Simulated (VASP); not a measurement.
# PbS: self-consistent run

PbS, I4mm (no. 107), 2 atoms in the cell. HSE06; PAW potentials Pb_d, S (PBE set).

What the run is for: all.

## Input

INCAR.step1:
```
  ISMEAR = 0
  SIGMA = 0.03
  LWAVE = True
  LCHARG = False
  ISIF = 2
  PREC = Accurate
  LASPH = True
  LREAL = False
  ALGO = Normal
  EDIFF = 1E-5
  NELM = 120
  GGA_COMPAT = False
  ENCUT = 390
  EFERMI = MIDGAP
  GGA = PE
  KPAR = 4
```

INCAR.step2, as INCAR.step1 but for:
```
- LWAVE = True
- EDIFF = 1E-5
+ LHFCALC = True
+ HFSCREEN = 0.2
+ LWAVE = False
+ EDIFF = 1E-6
+ PRECFOCK = Fast
+ ISTART = 1
```

KPOINTS:
```
Automatic mesh
0
Gamma
  6 6 6
  0 0 0
```

POSCAR:
```
PbS
1.0
    0.0000000000      2.9657500000      2.9954075000
    2.9657500000      0.0000000000      2.9954075000
    2.9657500000      2.9657500000      0.0000000000
Pb S
1 1
Direct
    0.0000000000      0.0000000000      0.0000000000
    0.5067436600      0.5067436600      0.4932563400
```

Commands (each step's output is kept before the next begins):
```
cat potpaw_PBE.64/Pb_d/POTCAR potpaw_PBE.64/S/POTCAR > POTCAR
cp INCAR.step1 INCAR
mpirun -np 4 vasp_std > vasp.out
cp INCAR.step2 INCAR
mpirun -np 4 vasp_std > vasp.out
```

## Result

- Pressure (GPa): 0.41
- Gap on the mesh (eV): 0.856
- Fermi level (eV): 5.819

Levels at the zone centre (eV from the valence top there):

| 1 | 2 | 3 |
|---|---|---|
| -0.084 | 0.000 | 8.328 |

VASP 6.6.1 took 413 s on 4 cores (Intel Xeon Platinum 8259CL @ 2.50GHz (Skylake/Cascade Lake)), a shared host.
